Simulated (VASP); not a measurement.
The system is SiH8N2F6.

```
Si F N H
1.0
     0.00000    4.19750    4.19750
     4.19750    0.00000    4.19750
     4.19750    4.19750    0.00000
Si F N H
1 6 2 8
Direct
  0.00000 0.00000 0.00000
  0.79750 0.20250 0.20250
  0.20250 0.79750 0.79750
  0.20250 0.79750 0.20250
  0.79750 0.20250 0.79750
  0.20250 0.20250 0.79750
  0.79750 0.79750 0.20250
  0.25000 0.25000 0.25000
  0.75000 0.75000 0.75000
  0.32084 0.32084 0.32084
  0.67916 0.67916 0.67916
  0.03749 0.32084 0.32084
  0.96251 0.67916 0.67916
  0.32084 0.03749 0.32084
  0.67916 0.96251 0.67916
  0.32084 0.32084 0.03749
  0.67916 0.67916 0.96251
```

The cell comes from a database or a generator and needn't be the stable form of this composition.

| Item | Value |
| --- | --- |
| Program | VASP 6.6.1 |
| Task | relaxation of cell and atoms |
| Functional | r2SCAN |
| Potentials or basis | VASP PAW PBE potentials, release 64 (Si, F, N, H) |
| Cutoff | 600 eV |
| k mesh | 4 × 4 × 4 |
| Occupations | gaussian, width 0.05 eV |
| Spin | no spin polarisation |

At the start: pressure -2.4 GPa; volume 8.70 Å³/atom.

Task: How do energy, volume and symmetry change on relaxing?

Result: Over 11 steps the energy falls by 8.3 meV/atom and the volume is 7.83 Å³/atom (-10.0 %); space group Fm-3m (No. 225, to 0.05 Å).

Step by step:
| step | energy change (eV) | largest force (eV/Å) | pressure (GPa) | volume (Å³) |
| --- | --- | --- | --- | --- |
| 1 | 0.0000 | 0.3530 | -2.42 | 147.91 |
| 2 | -0.0141 | 0.6660 | 0.56 | 145.11 |
| 3 | -0.0322 | 0.2177 | -0.75 | 146.29 |
| 4 | -0.0591 | 0.1781 | -1.42 | 144.70 |
| 5 | -0.0788 | 0.3942 | -2.70 | 141.46 |
| 6 | -0.0904 | 0.3701 | -2.45 | 140.45 |
| 7 | -0.1179 | 0.2949 | -1.76 | 137.45 |
| 8 | -0.1373 | 0.1382 | -0.06 | 131.57 |
| 9 | -0.1377 | 0.1607 | -0.32 | 132.41 |
| 10 | -0.1401 | 0.0880 | -0.17 | 132.73 |
| 11 | -0.1410 | 0.0097 | 0.02 | 133.12 |

Final structure:
```cif
data_structure
_symmetry_space_group_name_H-M 'P 1'
_symmetry_Int_Tables_number 1
_cell_length_a 5.7313
_cell_length_b 5.7313
_cell_length_c 5.7313
_cell_angle_alpha 60.000
_cell_angle_beta 60.000
_cell_angle_gamma 60.000
_cell_volume 133.12
loop_
_atom_site_label
_atom_site_type_symbol
_atom_site_fract_x
_atom_site_fract_y
_atom_site_fract_z
_atom_site_occupancy
Si1 Si 0.00000 0.00000 0.00000 1
F1 F 0.78966 0.21034 0.21034 1
F2 F 0.21034 0.78966 0.78966 1
F3 F 0.21034 0.78966 0.21034 1
F4 F 0.78966 0.21034 0.78966 1
F5 F 0.21034 0.21034 0.78966 1
F6 F 0.78966 0.78966 0.21034 1
N1 N 0.25000 0.25000 0.25000 1
N2 N 0.75000 0.75000 0.75000 1
H1 H 0.32267 0.32267 0.32267 1
H2 H 0.67733 0.67733 0.67733 1
H3 H 0.03199 0.32267 0.32267 1
H4 H 0.96801 0.67733 0.67733 1
H5 H 0.32267 0.03199 0.32267 1
H6 H 0.67733 0.96801 0.67733 1
H7 H 0.32267 0.32267 0.03199 1
H8 H 0.67733 0.67733 0.96801 1
```

Caveat: the PAW data sets were made with another functional, which shifts forces and pressure a little.

The r2SCAN cell relaxation behind this (17 atoms in its input) took 40 min (wall time) on one MPI rank of Intel Xeon Platinum 8488C (Sapphire Rapids). Command: `mpirun -np 1 vasp_std > vasp.out`. The host was shared with other jobs.
